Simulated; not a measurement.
**Ga started on a C site next to H started midway between two neighbours in diamond, 65 atoms, charge −1**

These are results of DFT, PBEsol, PAW, plane waves, not measurements.

Command:

```sh
dft run in.yaml --threads 7 --pin off --max-ram 26600MiB --runs-dir r --events-out ev --progress --plain
```

The input less its lattice and atoms (starting moments on atoms near the defect: 1 μB in all):

```yaml
crystal:
  symmetry: { detect: false }
kpoints:
  mp_grid: { grid: [1, 1, 1], shift: [0.25, 0.25, 0.25] }
hamiltonian:
  xc: pbesol
total_charge: -1
magnetization:
  spin_polarized: true
scf:
  occupations: { method: fermi_dirac, width: 0.01 }
relax:
  f_tol: 0.03
  max_steps: 80
  escape_saddle: false
  adjacent_minimum: "off"
output:
  forces: true
  eigenvalues: true
  populations: true
  charged_corrections: { epsilon: 5.7 }
```

Start:

```xyz
65
Lattice="7.1076 0.0000 0.0000 0.0000 7.1076 0.0000 0.0000 0.0000 7.1076" Properties=species:S:1:pos:R:3 pbc="T T T"
C     0.0482    7.0961    7.1061
C     7.1024    7.0951    3.5443
C     7.1074    3.5684    0.0312
C     0.0059    3.5679    3.5369
C     3.5473    7.0924    7.1057
C     3.5412    0.0104    3.5000
C     3.5676    3.5559    7.0701
C     0.8549    0.8723    0.8844
C     0.8600    0.9189    4.4381
C     0.8743    4.4437    0.8468
C     0.8898    4.4445    4.4157
C     4.4299    0.8685    0.8886
C     4.4150    0.8460    4.4452
C     4.4757    4.4798    0.8618
C     4.7040    4.6675    4.6928
C     1.7658    1.7272    7.0994
C     1.7797    1.7889    3.5422
C     1.7757    5.3082    7.0824
C     1.7656    5.2993    3.5657
C     5.3124    1.8028    0.0032
C     5.3130    1.7731    3.5583
C     5.3401    5.3383    0.0476
C     5.3021    5.3213    3.5753
C     2.6965    2.6797    0.8659
C     2.6894    2.6734    4.4656
C     2.6852    6.2104    0.8874
C     2.7198    6.1974    4.4477
C     6.2201    2.6718    0.9174
C     6.2249    2.7002    4.4140
C     6.1745    6.2350    0.8624
C     6.2309    6.2327    4.4243
C     1.7810    7.1009    1.7762
C     1.7837    0.0369    5.3358
C     1.8019    3.5562    1.7959
C     1.7895    3.5411    5.2962
C     5.3141    7.1062    1.7364
C     5.3206    7.0979    5.3120
C     5.3296    3.5633    1.7596
C     5.3539    3.5631    5.3455
C     2.6936    0.8400    2.7022
C     2.6612    0.8814    6.2186
C     2.6647    4.4447    2.6690
C     2.6595    4.4204    6.2267
C     6.2106    0.9330    2.6326
C     6.2267    0.8859    6.2108
C     6.2537    4.4522    2.6237
C     6.2310    4.4184    6.2101
C     0.0152    1.7597    1.7717
C     0.0135    1.7856    5.3003
C     0.0152    5.3463    1.7919
C     0.0298    5.3244    5.3410
C     3.5545    1.7564    1.7615
C     3.5334    1.7711    5.3499
C     3.5593    5.3209    1.7950
C     3.5574    5.3056    5.3374
C     0.8629    2.6832    2.6239
C     0.8693    2.6795    6.2132
C     0.9043    6.2378    2.6850
C     0.8868    6.2369    6.1942
C     4.4279    2.6467    2.6876
C     4.4427    2.6708    6.2224
C     4.4395    6.1943    2.6966
C     4.4320    6.1960    6.2045
Ga    3.2776    3.2970    3.3029
H     4.0376    3.9720    3.9608
```

Steps:

| step | energy less the first (eV) | largest force component (eV/Å) |
| --- | --- | --- |
| start | 0.000 | 19.617 |
| 1 | -10.843 | 7.110 |
| 2 | -13.227 | 1.510 |
| 3 | -13.392 | 1.000 |
| 4 | -13.504 | 0.774 |
| 5 | -13.665 | 0.664 |
| 6 | -13.912 | 1.656 |
| 7 | -14.360 | 1.806 |
| 8 | -14.682 | 1.725 |
| 9 | -14.919 | 1.264 |
| 10 | -15.032 | 0.211 |
| 11 | -15.035 | 0.135 |
| 12 | -15.038 | 0.098 |
| 13 | -15.038 | 0.022 |
| 14 | -15.038 | 0.022 |

A structure on the way, about -13.23 eV from the start:

```xyz
65
Lattice="7.1076 0.0000 0.0000 0.0000 7.1076 0.0000 0.0000 0.0000 7.1076" Properties=species:S:1:pos:R:3 pbc="T T T"
C     7.0993    7.1045    7.1013
C     7.1037    0.0037    3.5496
C     7.1051    3.5549    7.1069
C     7.1058    3.5542    3.5516
C     3.5532    7.1010    7.1023
C     3.5505    7.1056    3.5537
C     3.5526    3.5517    0.0015
C     0.8953    0.8928    0.8910
C     0.8605    0.8597    4.4461
C     0.8594    4.4515    0.8588
C     0.8950    4.4471    4.4475
C     4.4491    0.8603    0.8557
C     4.4469    0.8969    4.4476
C     4.4421    4.4440    0.8939
C     4.6553    4.6259    4.6163
C     1.7736    1.7787    0.0015
C     1.7254    1.7287    3.5822
C     1.7757    5.3393    7.0992
C     1.7436    5.3816    3.5404
C     5.3428    1.7745    7.0944
C     5.3708    1.7442    3.5399
C     5.3323    5.3344    7.1055
C     5.3946    5.3821    3.5699
C     2.6620    2.6635    0.8753
C     2.5052    2.5085    4.6440
C     2.6742    6.2454    0.8676
C     2.6602    6.2217    4.4366
C     6.2425    2.6753    0.8669
C     6.2267    2.6677    4.4384
C     6.2166    6.2187    0.8940
C     6.2538    6.2504    4.4411
C     1.7751    7.1057    1.7716
C     1.7778    7.0911    5.3290
C     1.7284    3.5819    1.7259
C     1.7372    3.5384    5.3812
C     5.3391    7.0990    1.7773
C     5.3337    0.0048    5.3350
C     5.3720    3.5450    1.7433
C     5.3853    3.5780    5.3747
C     2.6585    0.8794    2.6630
C     2.6760    0.8665    6.2459
C     2.5116    4.6378    2.5097
C     2.6639    4.4376    6.2198
C     6.2419    0.8672    2.6748
C     6.2122    0.8950    6.2172
C     6.2261    4.4472    2.6664
C     6.2489    4.4478    6.2458
C     7.1062    1.7757    1.7756
C     7.0930    1.7745    5.3421
C     7.0969    5.3421    1.7698
C     0.0042    5.3385    5.3349
C     3.5800    1.7292    1.7234
C     3.5463    1.7440    5.3707
C     3.5421    5.3757    1.7401
C     3.5672    5.3545    5.3494
C     0.8804    2.6640    2.6692
C     0.8661    2.6743    6.2508
C     0.8668    6.2494    2.6703
C     0.8970    6.2186    6.2142
C     4.6312    2.5091    2.5006
C     4.4455    2.6672    6.2224
C     4.4478    6.2259    2.6640
C     4.4339    6.2373    6.2350
Ga    3.2602    3.2707    3.2780
H     4.2652    3.9712    3.9136
```

End:

```
C Ga H
1.0
     7.10761    0.00000    0.00000
     0.00000    7.10761    0.00000
     0.00000    0.00000    7.10761
C Ga H
63 1 1
Direct
  0.99735 0.00052 0.00011
  0.99778 0.00044 0.50038
  0.99778 0.50079 0.00002
  0.00015 0.50030 0.49989
  0.49798 0.00046 0.00006
  0.49719 0.00056 0.50013
  0.49719 0.50053 0.00015
  0.12323 0.12604 0.12563
  0.11973 0.12277 0.62487
  0.11973 0.62527 0.12236
  0.12308 0.62553 0.62513
  0.62224 0.12239 0.12199
  0.62267 0.12468 0.62510
  0.62267 0.62550 0.12427
  0.64048 0.64704 0.64663
  0.24734 0.25051 0.00081
  0.24337 0.24595 0.50316
  0.24730 0.75062 0.99949
  0.24289 0.75540 0.49687
  0.74788 0.24989 0.99912
  0.75206 0.24181 0.49584
  0.74782 0.75111 0.00102
  0.75158 0.75881 0.50445
  0.37258 0.37605 0.12491
  0.35356 0.35580 0.64530
  0.37372 0.87885 0.12236
  0.37251 0.87631 0.62534
  0.87625 0.37609 0.12126
  0.87198 0.37707 0.62384
  0.87273 0.87554 0.12547
  0.87592 0.87958 0.62515
  0.24734 0.00121 0.25010
  0.24729 0.99990 0.75021
  0.24337 0.50356 0.24554
  0.24288 0.49727 0.75500
  0.74789 0.99953 0.24948
  0.74782 0.00144 0.75071
  0.75208 0.49624 0.24141
  0.75156 0.50486 0.75841
  0.37258 0.12532 0.37565
  0.37372 0.12277 0.87845
  0.35356 0.64569 0.35540
  0.37251 0.62574 0.87590
  0.87625 0.12168 0.37568
  0.87272 0.12588 0.87513
  0.87201 0.62426 0.37664
  0.87591 0.62555 0.87916
  0.99871 0.25025 0.24984
  0.99728 0.24893 0.75136
  0.99728 0.75177 0.24852
  0.99833 0.75069 0.75028
  0.49902 0.24507 0.24467
  0.49480 0.24574 0.75501
  0.49480 0.75541 0.24533
  0.49868 0.75621 0.75580
  0.12369 0.37595 0.37555
  0.11977 0.37638 0.87834
  0.11978 0.87875 0.37597
  0.12304 0.87550 0.87509
  0.64039 0.35450 0.35410
  0.62248 0.37596 0.87668
  0.62249 0.87709 0.37556
  0.62215 0.87894 0.87854
  0.49406 0.50062 0.50023
  0.73545 0.50137 0.50102
```

Self-consistency was reached.

Time: 72 s of wall time on 7 threads of a Neoverse-V2 processor, on a host shared with other runs; peak host memory 1.2 GiB.

(1) How much energy did the relaxation gain, and which atom moved most?

The moment started at 1 μB and ended at 1.0 μB; no other spin state is shown. The one k point has no symmetry partners, which can distort the end along one axis.

## Answers

(1) 15.04 eV in 14 steps, from a start with small random displacements (neighbours that lie too close to an added atom are first pushed off); atom 65 (H) moved 1.32 Å, the median atom 0.05 Å (drift of the whole cell removed).
